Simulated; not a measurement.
## ¹⁴N nuclear quadrupole resonance in Mo2N under strain

Cell: a COD entry, relaxed with PBE at fixed cell and then changed (z stretched by 3 %, ions relaxed).

```
CELL_PARAMETERS angstrom
-2.10000 2.10000 4.12000
2.10000 -2.10000 4.12000
2.10000 2.10000 -4.12000
ATOMIC_POSITIONS crystal
Mo 0.25753 0.25753 0.00000
Mo 0.00753 0.50753 0.50000
Mo 0.49247 0.99247 0.50000
Mo 0.74247 0.74247 0.00000
N 0.00000 0.00000 0.00000
N 0.75000 0.25000 0.50000
```

Atom numbers follow the list; atoms alike are taken as one site, whose name carries the number of the first.

All values are calculated (DFT, PBE, plane waves and PAW, scalar-relativistic, 420 eV cutoff, Γ-centred 16×16×16 k-points, Fermi–Dirac smearing 0.05 eV), not measured.

¹⁴N: I = 1, Q = 20.44 mb (year-2017 value). Static lattice, zero field.

Problem. The simulated lines lie at 0.646 MHz. What are |C_Q|, η and |V_zz| at N?

Solution. For I = 1 the lines are ν± = (3/4)|C_Q|(1 ± η/3) and ν₀ = |C_Q|η/2. Here |C_Q| = 0.861 MHz, η = 0.00 and |V_zz| = 1.74 × 10²¹ V/m². The calculation gives V_zz positive; the lines don't show the sign. The site has 6 Mo at 2.10–2.12 Å.

An axis of threefold or higher order runs through N, so V_zz lies along it and η is zero.

The run finds no gap above 0.1 eV (a metal, or nearly one), so the gradients can move by 10 % or more with the k-mesh. Without spin–orbit coupling (the program notes it for Mo) the gradients can shift by some per cent, and by up to a factor of two, as the program warns.

The relaxation (4 steps) took 2.2 min of wall time (2.1 min of CPU time) and 1.1 GiB at its peak, on 1 thread of Intel Xeon 6975P-C (Granite Rapids) (x86_64; 16 cores open to the job, memory cap 3.0 GiB, no GPU), a shared host with a load of 0.6 a core.
